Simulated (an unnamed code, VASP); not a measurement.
# Co8C (C/Co(0001)): VASP beside the unnamed code

Wanted: the spread between two codes on one cell, functional and k mesh. Of the first pair: The structure shown is the start of the unnamed-code relaxation below; VASP solves that cell, so the two are compared at the walk's first step.

Method: plane waves, with VASP 6.6.1 beside it; PBE, in the unnamed code.

### 1. Set-up

The cell holds 18 atoms: 16 Co and 2 C. Cell: a = 5.020 Å, b = 5.020 Å, c = 25.519 Å, α = 90.0°, β = 90.0°, γ = 60.0°. Vacuum lies along c.

### 2. The unnamed code: relaxation, PBE

The unnamed code runs on its default PAW (the set named soft_2) files.

The two programs are compared at the cell with which this relaxation starts, whose forces are those of its first step.

Input file input.yaml:

```yaml
crystal:
  lattice:
    - [5.02, 0.0, 0.0]
    - [2.51, 4.347447527, 0.0]
    - [0.0, 0.0, 25.519378803]
  atoms:
    - { symbol: Co, position: [0.3333333333, 0.3333333333, 0.3526731614], spin: 1.82 }
    - { symbol: Co, position: [0.0, 0.0, 0.4324403852], spin: 1.76 }
    - { symbol: Co, position: [0.3333333333, 0.3333333333, 0.5125915177], spin: 1.74 }
    - { symbol: Co, position: [0.0, 0.0, 0.5888247203], spin: 1.79 }
    - { symbol: Co, position: [0.3333333333, 0.8333333333, 0.3526731614], spin: 1.82 }
    - { symbol: Co, position: [0.0, 0.5, 0.4324403852], spin: 1.76 }
    - { symbol: Co, position: [0.3333333333, 0.8333333333, 0.5125915177], spin: 1.74 }
    - { symbol: Co, position: [0.0, 0.5, 0.5888247203], spin: 1.79 }
    - { symbol: Co, position: [0.8333333333, 0.3333333333, 0.3526731614], spin: 1.82 }
    - { symbol: Co, position: [0.5, 0.0, 0.4324403852], spin: 1.76 }
    - { symbol: Co, position: [0.8333333333, 0.3333333333, 0.5125915177], spin: 1.74 }
    - { symbol: Co, position: [0.5, 0.0, 0.5888247203], spin: 1.79 }
    - { symbol: Co, position: [0.8333333333, 0.8333333333, 0.3526731614], spin: 1.82 }
    - { symbol: Co, position: [0.5, 0.5, 0.4324403852], spin: 1.76 }
    - { symbol: Co, position: [0.8333333333, 0.8333333333, 0.5125915177], spin: 1.74 }
    - { symbol: Co, position: [0.5, 0.5, 0.5888247203], spin: 1.79 }
    - { symbol: C, position: [0.1666666667, 0.1666666667, 0.6473268386] }
    - { symbol: C, position: [0.6666666667, 0.1666666667, 0.6473268386] }
magnetization:
  spin_polarized: true
kpoints:
  mp_grid: { grid: [6, 6, 1] }
hamiltonian:
  xc: pbe
scf:
  occupations: { method: fermi_dirac, width: 0.1 }
  convergence: { dr2_threshold: 1.0e-08 }
efield:
  axis: 3
  dipole_correction: true
  ramp_position: 0.97
  ramp_width: 0.06
relax:
  f_tol: 0.02
  max_steps: 60
  constraints: [{ sites: [0, 1, 4, 5, 8, 9, 12, 13] }]
output:
  dos: { projected: true, e_range: [-8, 4] }
  write_potential: true
  write_density: true
  volumetric_format: npy
  elf: true
```

Started as:

```console
$ dft run input.yaml --threads 4 --pin off --max-ram 16384MiB --backend cpu --events-out ev --progress --plain --runs-dir out
```

Numbers of over 12 decimals in the logs are rounded to 6 here.

The program printed:

```text
Engine: dft, aarch64-unknown-linux-gnu
Pseudopotentials: kind: paw
Pseudopotential: Co, paw, valence charge 17, recommended cutoff 420 eV (normal), Co.paw
Pseudopotential: C, paw, valence charge 4, recommended cutoff 420 eV (normal), C.paw
Functional definition: PBE
  parameter kappa = 0.804
  parameter beta = 0.066725
  exchange = pbe_x(kappa = kappa, mu = beta*pi^2/3)
  correlation = pbe_c(beta = beta)
Crystal: 18 atoms, lattice volume = 556.940 Å³
Basis set: ecut = 420 eV, 10999 PW (Γ), exchange–correlation on 72×72×360 points (8 copies of the dense FFT grid, shifted against one another)
Bands: 186, of which v1, the nominal top of the filled ones, is band 140 counted from 1 (139 counted from 0)
Symmetry: 4 space group operations
k-points: 13 of 36 (time reversal used)
Non-local potential: Co, projectors of the file, l = 0: 3, l = 1: 2, l = 2: 3, l = 3: 1
Non-local potential: C, projectors of the file, l = 0: 2, l = 1: 2, l = 2: 1
PAW form: soft (Blöchl's): semilocal exchange-correlation on the pseudo side does not see the compensation charge
PAW one-centre angular grid: Co, 590 points (default); XC on 64 Gauss nodes
PAW one-centre angular grid: C, 110 points (default); XC on 64 Gauss nodes
Initial density: superposition of atomic densities (neutral atoms: chi_scale 0, normalization atom)
Starting moments: Σ|m| = 28.44 μB on 16 of 18 sites
Initial wavefunctions: pseudopotential atomic-orbital guess
Functional: x = pbe(κ = 0.804, μ = 0.219515), c = pbe(β = 0.066725)
SCF iter   1: F=—  HF=-82502.920946 eV  |F-HF|=—  |Δ(HF+E_count)|=         —  Δρ=4.91e-2 (↑1.95e-2 ↓4.91e-2)  dr2=2.28e1  dr2_m=1.98e0  M=27.249 μB ∫|m|=28.526 μB  β_m=1.00  ethr=3.10e-3  p=-0.000 e·Å  D=-1.41e-6 V/Å  ΔV_dip=0.00 eV  dr2_dipole=2.47e0  V_vac-E_F(+/−)=7.51/7.51 eV  ⟨swp⟩=9.3  Hψ=24222  notcnv=0  defer=294
Mixer restart at iter 1: flushing history
efield: sawtooth ramp at fractional position 0.9700 (set: `efield.ramp_position`, or a place that a band, a saddle search or an elastic batch's reference lends), width 0.0600; the density the first Hamiltonian is built on has a dipole p = -0.000 e·Å; the dipole correction subtracts the counter field D = -1.41e-6 V/Å, which shifts the + side's vacuum level by +0.00 eV against the − side's; the planar-averaged density in the ramp window peaks in size at 1.4e-5 e/Å³
preconditioner: auto → LDOS  [metal: Δε(μ)=0.004 eV  Ē_g=7.129 eV  σ=0.100 eV  W_gap=0.01  n_scr=108 (ndim 8)  ℏωp=19.4 eV  f_vac=0.596  D(μ)=18.61/eV (n_scr^D=120)]
spin=Collinear: LDOS preconditioning applied to the charge; magnetization (m = ρ↑ − ρ↓) channel mixes plain (no charge-response kernel on spin).
SCF iter   2: F=—  HF=-82499.939927 eV  |F-HF|=—  |Δ(HF+E_count)|=    2.98e0  Δρ=1.19e-2 (↑1.19e-2 ↓1.08e-2)  dr2=4.57e0  dr2_m=2.25e-1  M=26.984 μB ∫|m|=29.439 μB  β_m=0.33  ethr=3.10e-3  p=-0.049 e·Å  D=-1.59e-2 V/Å  ΔV_dip=0.41 eV  dr2_dipole=1.62e0  V_vac-E_F(+/−)=6.99/6.59 eV  ⟨swp⟩=2.5  Hψ=8131  notcnv=0  defer=468
density mixer auto → msr1: a metal under ldos (density of states about μ 2.90 of a free-electron gas's, 108 screened modes)
SCF iter   3: F=—  HF=-82504.598651 eV  |F-HF|=—  |Δ(HF+E_count)|=    4.66e0  Δρ=7.37e-3 (↑6.82e-3 ↓7.37e-3)  dr2=2.66e0  dr2_m=7.35e-2  M=26.772 μB ∫|m|=29.448 μB  β_m=0.46  ethr=1.63e-3  p=-0.089 e·Å  D=-2.89e-2 V/Å  ΔV_dip=0.74 eV  dr2_dipole=9.37e-1  V_vac-E_F(+/−)=6.77/6.04 eV  ⟨swp⟩=3.0  Hψ=7528  notcnv=0  defer=490
SCF iter   4: F=—  HF=-82508.561800 eV  |F-HF|=—  |Δ(HF+E_count)|=    3.96e0  Δρ=5.25e-3 (↑4.42e-3 ↓5.25e-3)  dr2=7.64e-1  dr2_m=6.86e-2  M=26.305 μB ∫|m|=29.376 μB  β_m=0.62  ethr=9.50e-4  p=-0.148 e·Å  D=-4.80e-2 V/Å  ΔV_dip=1.23 eV  dr2_dipole=2.15e-1  V_vac-E_F(+/−)=6.57/5.34 eV  ⟨swp⟩=2.2  Hψ=6654  notcnv=0  defer=489
SCF iter   5: F=—  HF=-82509.293361 eV  |F-HF|=—  |Δ(HF+E_count)|=   7.32e-1  Δρ=4.15e-3 (↑2.42e-3 ↓4.15e-3)  dr2=8.04e-2  dr2_m=4.81e-2  M=25.743 μB ∫|m|=28.920 μB  β_m=0.76  ethr=2.73e-4  p=-0.184 e·Å  D=-5.97e-2 V/Å  ΔV_dip=1.52 eV  dr2_dipole=3.28e-3  V_vac-E_F(+/−)=6.58/5.06 eV  ⟨swp⟩=2.2  Hψ=8507  notcnv=0  defer=502
SCF iter   6: F=—  HF=-82509.331061 eV  |F-HF|=—  |Δ(HF+E_count)|=         —  Δρ=5.29e-3 (↑5.29e-3 ↓4.78e-3)  dr2=5.15e-2  dr2_m=1.25e-1  M=25.358 μB ∫|m|=28.501 μB  β_m=0.76  ethr=2.87e-5  p=-0.179 e·Å  D=-5.80e-2 V/Å  ΔV_dip=1.48 eV  dr2_dipole=3.91e-3  V_vac-E_F(+/−)=6.55/5.07 eV  ⟨swp⟩=3.1  Hψ=10371  notcnv=0  defer=509
SCF iter   7: F=—  HF=-82509.320342 eV  |F-HF|=—  |Δ(HF+E_count)|=   1.07e-2  Δρ=1.44e-3 (↑1.44e-3 ↓1.38e-3)  dr2=1.51e-2  dr2_m=8.67e-3  M=25.249 μB ∫|m|=28.400 μB  β_m=0.84  ethr=1.84e-5  p=-0.177 e·Å  D=-5.75e-2 V/Å  ΔV_dip=1.47 eV  dr2_dipole=8.89e-4  V_vac-E_F(+/−)=6.50/5.03 eV  ⟨swp⟩=2.3  Hψ=7662  notcnv=0  defer=510
[...]
k-point 1 ↑: bands = [... 136 lower, 1.5713, 1.5994, 1.6401, 1.6489, 1.6886, 1.7694, 1.7874, 1.8068, ... 42 higher]
  k-point 2 ↑: bands = [... 136 lower, 1.3687, 1.3849, 1.4330, 1.4353, 1.4361, 1.5239, 1.5957, 1.6691, ... 42 higher]
  k-point 12 ↓: bands = [... 136 lower, 3.0031, 3.0207, 3.1131, 3.1785, 3.2013, 3.2018, 3.2262, 3.3745, ... 42 higher]
--- Relaxed structure (7 steps of the walk, 7 accepted, 0 SCFs on fresh bases) ---
  F+E_penalty+E_count = -82511.51175743 eV   max|allowed force component| = 1.610e-2 eV/Å
  atoms:
    - { symbol: Co, position: [0.333333, 0.333333, 0.3526731614] }
    - { symbol: Co, position: [-4.8957751432764197e-17, 0.0, 0.4324403852] }
    - { symbol: Co, position: [0.332359, 0.335281, 0.510945] }
    - { symbol: Co, position: [0.014986, -0.029973, 0.595195] }
    - { symbol: Co, position: [0.33333333335, 0.8333333333, 0.3526731614] }
    - { symbol: Co, position: [-2.7755575615628914e-17, 0.500000, 0.4324403852] }
    - { symbol: Co, position: [0.330845, 0.838310, 0.510581] }
    - { symbol: Co, position: [0.00653978, 0.486920, 0.589236] }
    - { symbol: Co, position: [0.833333, 0.333333, 0.3526731614] }
    - { symbol: Co, position: [0.500000, 0.0, 0.4324403852] }
    - { symbol: Co, position: [0.832359, 0.335281, 0.510945] }
    - { symbol: Co, position: [0.514986, -0.029973, 0.595195] }
    - { symbol: Co, position: [0.833333, 0.8333333333, 0.3526731614] }
    - { symbol: Co, position: [0.500000, 0.500000, 0.4324403852] }
    - { symbol: Co, position: [0.830845, 0.838310, 0.510581] }
    - { symbol: Co, position: [0.506540, 0.486920, 0.589236] }
    - { symbol: C, position: [0.162123, 0.175754, 0.631790] }
    - { symbol: C, position: [0.662123, 0.175754, 0.631790] }
```

Wall time 20 min (4 threads of Arm Neoverse V1, shared host); peak memory 3.8 GiB.

The column dr2 measures how far the density is from self-consistency, as an energy; F and HF (Harris–Foulkes) agree once it is small.

(Part 1 of 3 ends here.)

[Lines on the potential files, build, host, timing and source positions are cut from VASP's logs without a mark.]

[Logs are printed without paths, hosts, clocks, repeated set-up lines and the standing remarks that a program may print on its own settings, such as how far it seeks lower states.]

[Hosts, paths, dates, database ids (printed as entryN), source tags and the programs' standing remarks are cut or masked in the printed files.]

[VASP runs that did not converge can be left out without a line of their own.]
